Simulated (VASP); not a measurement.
Runs of VASP 6.6.1 on BaZn. The structure is tetragonal, space group I4/mmm (No. 139). The conventional cell has a = 4.018 Å, b = 4.018 Å, c = 6.464 Å, α = 90.00°, β = 90.00°, γ = 90.00°. Ba (site symmetry 4/mmm) has 6 Zn at 2.84 to 3.23 Å as nearest neighbours. Around Zn (site symmetry 4/mmm) lie 6 Ba at 2.84 to 3.23 Å. The cell was built by a generator and needn't be a form met in nature.

```tsv
task	level	spin	cell	k mesh	cutoff (eV)	smearing	gap on the mesh (eV)	pressure (GPa)	relaxed volume (Å³/atom)
single point	PBE	off	as given	9 × 9 × 9	520	fermi-dirac 0.05 eV	none	19.9	-
relaxation of cell and atoms	BLYP+D3	SOC, no magnetisation	relaxed	7 × 7 × 7	600	gaussian 0.05 eV	-	0.0	(a)
relaxation of cell and atoms	PBE	off	relaxed	9 × 9 × 9	600	methfessel-paxton 0.1 eV	none	0.0	42.50
band structure	RPBE	SOC, no magnetisation	volume scaled by 1.04	7 × 7 × 7	500	methfessel-paxton 0.2 eV	-	18.8	-
```

Alike in all rows: potentials or basis VASP PAW PBE potentials, release 64 (Ba_sv, Zn).

Task: Estimate the missing entries.

Result: (a) 42.87.

Caveats: the volume moved by over 15 % at a fixed basis, so the end points are rough (some runs); the PAW data sets were made with another functional, which shifts forces and pressure a little (some runs); so large a pressure means that the cell lies far from this level's equilibrium, or that cutoff or potentials fall short (some runs).

A k mesh can miss the band edges, and rows without SOC leave out spin-orbit coupling on Ba.

A gap of «none» marks a metal or a gap under the smearing width.

Wall times with 2 atoms in the input: PBE single point, 34 s; RPBE band structure with spin-orbit coupling, 5.4 min; PBE cell relaxation, 5.4 min; BLYP+D3 cell relaxation with spin-orbit coupling, 17 min. They ran on one MPI rank of Intel Xeon Platinum 8559C (Emerald Rapids). Launch command of the longest: `mpirun -np 1 vasp_ncl > vasp.out`. This isn't a like-for-like benchmark. The hosts were shared with other jobs, which can slow a run.
